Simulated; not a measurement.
An input:

```yaml
crystal:
  lattice:
    - [0.0, 2.7627089163, 2.7627089163]
    - [2.7627089163, 0.0, 2.7627089163]
    - [2.7627089163, 2.7627089163, 0.0]
  atoms:
    - { symbol: Ca, position: [0.0, 0.0, 0.0] }
hamiltonian:
  xc: pbe
  pseudopotentials:
    kind: paw_fr
    paw:
      Ca: "pseudopotentials/Ca.paw"
basis:
  ecutwfc: 420
  fft_grid_basis: typed
kpoints:
  mp_grid: { grid: [10, 10, 10], shift: [0, 0, 0] }
magnetization:
  noncollinear: true
  spin_orbit: true
scf:
  occupations: { method: fermi_dirac, width: 0.1 }
```

Output

```
Engine: dft, x86_64-unknown-linux-gnu
Pseudopotentials: kind: paw_fr
Pseudopotential: Ca, paw_fr, valence charge 10, recommended cutoff 420 eV (normal) 
Functional definition: PBE
  parameter kappa = 0.804
  parameter beta = 0.06672455060314922
  exchange = pbe_x(kappa = kappa, mu = beta*pi^2/3)
  correlation = pbe_c(beta = beta)
non-collinear run that drives no moment, with spin-orbit: no starting moment large enough to seed its density (crystal.atoms[].spin), no starting occupations that ask for one, no magnetisation constraint and no magnetic field, so the semilocal B_xc is pinned to zero
Crystal: 1 atoms, lattice volume = 42.173 Å³
Basis set: ecut = 420 eV, 869 PW (Γ)
Bands: 18, of which v1, the nominal top of the filled ones, is band 10 counted from 1 (9 counted from 0)
Symmetry: 48 space group operations + 48 with time reversal
Magnetic group: BNS 225.117 (UNI 1619), of the structure as read, at distance tolerance 3.5e-5 Å
k-points: 47 of 1000
Projection manifold: j_resolved (fully-relativistic pseudo-atomic orbitals)
Non-local potential: Ca, projectors of the file, l = 0: 3, l = 1: 4, l = 2: 4
PAW form: soft (Blöchl's): semilocal exchange-correlation on the pseudo side does not see the compensation charge
PAW one-centre angular grid: Ca, 110 points (default); XC on 64 Gauss nodes
Initial density: superposition of atomic densities (chi_scale 0.1, normalization cell)
Initial wavefunctions: pseudopotential atomic-orbital guess
Functional: x = pbe(κ = 0.804, μ = 0.2195149727645171), c = pbe(β = 0.06672455060314922)
SCF iter   1: F=—  HF=-1816.914427 eV  |F-HF|=—  |Δ(HF+E_count)|=         —  Δρ=7.23e-3  dr2=1.97e-2  dr2_m=0.00e0 (ungated)  ethr=3.10e-3  |M|=0.00e0 ∫|m|=0.00e0 μB  |m|>n=0.0e0 m-floor=0.0e0 τ_xc=0.0e0  β_m=0.30  ⟨swp⟩=6.8  Hψ=2573  notcnv=0
SCF iter   2: F=—  HF=-1816.915661 eV  |F-HF|=—  |Δ(HF+E_count)|=   1.23e-3  Δρ=5.56e-3  dr2=1.21e-2  dr2_m=0.00e0 (ungated)  ethr=1.97e-4  |M|=0.00e0 ∫|m|=0.00e0 μB  |m|>n=0.0e0 m-floor=0.0e0 τ_xc=0.0e0  β_m=0.65  ⟨swp⟩=1.1  Hψ=618  notcnv=0
SCF iter   3: F=—  HF=-1816.919068 eV  |F-HF|=—  |Δ(HF+E_count)|=   3.41e-3  Δρ=7.08e-4  dr2=3.35e-4  dr2_m=0.00e0 (ungated)  ethr=1.21e-4  |M|=0.00e0 ∫|m|=0.00e0 μB  |m|>n=0.0e0 m-floor=0.0e0 τ_xc=0.0e0  β_m=0.76  ⟨swp⟩=2.0  Hψ=664  notcnv=0
SCF iter   4: F=—  HF=-1816.919124 eV  |F-HF|=—  |Δ(HF+E_count)|=   5.61e-5  Δρ=1.01e-4  dr2=1.79e-6  dr2_m=0.00e0 (ungated)  ethr=3.35e-6  |M|=0.00e0 ∫|m|=0.00e0 μB  |m|>n=0.0e0 m-floor=0.0e0 τ_xc=0.0e0  β_m=0.79  ⟨swp⟩=1.1  Hψ=431  notcnv=0
SCF iter   5: F=—  HF=-1816.919125 eV  |F-HF|=—  |Δ(HF+E_count)|=   1.52e-6  Δρ=1.93e-5  dr2=1.13e-7  dr2_m=0.00e0 (ungated)  ethr=1.00e-9  |M|=0.00e0 ∫|m|=0.00e0 μB  |m|>n=0.0e0 m-floor=0.0e0 τ_xc=0.0e0  β_m=0.82  ⟨swp⟩=3.0  Hψ=1030  notcnv=0
SCF iter   6: F=-1816.919125 eV  HF=-1816.919125 eV  |F-HF|=8.84e-10  |Δ(HF+E_count)|=   2.31e-9  Δρ=2.28e-6  dr2=3.62e-9  dr2_m=0.00e0 (ungated)  ethr=1.00e-9  |M|=0.00e0 ∫|m|=0.00e0 μB  |m|>n=0.0e0 m-floor=0.0e0 τ_xc=0.0e0  ⟨swp⟩=2.0  Hψ=851  notcnv=0
SCF 1 converged in 6 iterations: F = -1816.919125 eV  dr2 = 3.62e-9
SCF converged after 6 iterations
Magnetization: |M| = 0.0000 μB,  M = (+0.0000, +0.0000, +0.0000) μB
Absolute magnetization: 0.0000 μB (∫|m|)
  site 0: m = (+0.0000, +0.0000, +0.0000) μB, |m| = 0.0000 μB  (R = 1.61 Å)
Free energy (F): -1816.919125 eV
Harris-Foulkes:  -1816.919125 eV  (|F-HF|=8.84e-10)
Internal energy: -1816.879649 eV  (E = F + TS)
E sigma→0 (E₀):  -1816.899387 eV
Entropy (-TS):   -0.039476 eV (-39.476 meV/atom)
Fermi energy:    4.955191 eV
--- Per-component energies (eV) ---
  E_band       = -175.158437
  E_kinetic    = 275.533706
  E_local      = -848.467314  (includes V_loc(G=0)·N_el)
  E_nonlocal   = 63.682987
  E_hartree    = 283.981183
  E_xc         = -135.888579
  E_vxc        = -169.375744  (∫ρ·V_xc dr)
  E_paw        = -858.297228  (= ΣΔE_a)
  E_vpaw       = -64.493168  (= ΣTr[D̂ρ^β])
  E_aug_tail   = -0.000006  (compensation charges beyond the density's cutoff)
  E_ewald      = -597.424398
  E_smearing   = -0.039476  (= −TS)
  E_closure    = 0.000000  (closes the sum)
  Σ components = -1816.919125   (vs F -1816.919125, Δ=0.00e0)
```

Timing: the run behind this took 4 s (wall time) on one thread (processor not recorded). The program was a development build.
